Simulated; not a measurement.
The calculation used DFT PBE, scalar-relativistic, plane waves, PAW, and for the lanthanide a 4f-in-core norm-conserving potential. All cells share a 690 eV cutoff and Γ-centred k meshes spaced at most about 0.3 Å⁻¹ (about 0.25 or finer for metals, 2π included). No spin polarisation.

All energies are static (0 K, no zero-point motion).

Compare these two cells of HoS₄, each relaxed at this level.

A.

Space group P-3m1 (No. 164). a = 4.281 Å, b = 4.281 Å, c = 9.348 Å, α = 90.00°, β = 90.00°, γ = 120.00°
| atom | site | symmetry | x | y | z |
| --- | --- | --- | --- | --- | --- |
| Ho | 1b | -3m. | 0.0000 | 0.0000 | 0.5000 |
| S | 2c | 3m. | 0.0000 | 0.0000 | 0.7721 |
| S | 2d | 3m. | 0.3333 | 0.6667 | 0.3215 |

B.

Space group P6/mmm (No. 191). a = 5.431 Å, b = 5.431 Å, c = 5.311 Å, α = 90.00°, β = 90.00°, γ = 120.00°
| atom | site | symmetry | x | y | z |
| --- | --- | --- | --- | --- | --- |
| Ho | 1b | 6/mmm | 0.0000 | 0.0000 | 0.5000 |
| S | 3g | mmm | 0.5000 | 0.0000 | 0.5000 |
| S | 1a | 6/mmm | 0.0000 | 0.0000 | 0.0000 |

Question: Which is lower in energy, and by how much?

Answer: B is lower, by 184 meV/atom. A has space group P-3m1 (No. 164), 29.7 Å³/atom and no gap on its mesh; B has space group P6/mmm (No. 191), 27.1 Å³/atom and no gap. Counting S atoms around Ho (those within 1.25 times the shortest such distance or 1.15 times the sum of covalent radii, 1.27 where that leaves under three; a plus sign parts nearer from farther groups), A has Ho 2+6 and B has Ho 8. In A, around Ho lie 2 S at 2.54 Å and 6 S at 2.98 Å; around S on its first site lie 1 Ho at 2.54 Å and 3 S at 2.62 Å; around S on its second site lie 3 S at 2.62 Å and 3 Ho at 2.98 Å. In B, Ho has 8 S at 2.66–2.72 Å; S on a site of symmetry mmm has 4 S at 2.72 Å and 2 Ho at 2.72 Å; around S on a site of symmetry 6/mmm lie 2 Ho at 2.66 Å. Both come from invented guesses.

Weakly bound directions are ill-defined at this level, which has no dispersion term (P-3m1), and this can change margins and order among such cells. In P-3m1, P6/mmm an odd number of valence electrons (the lanthanide is held trivalent, its 4f shell in the core) allows no gap without spin; another valence of the lanthanide, a larger cell or a magnetic state could open one. Cells relaxed within their symmetry can be saddle points.

The lanthanide is trivalent by construction, without f bands, f moments or other valences.
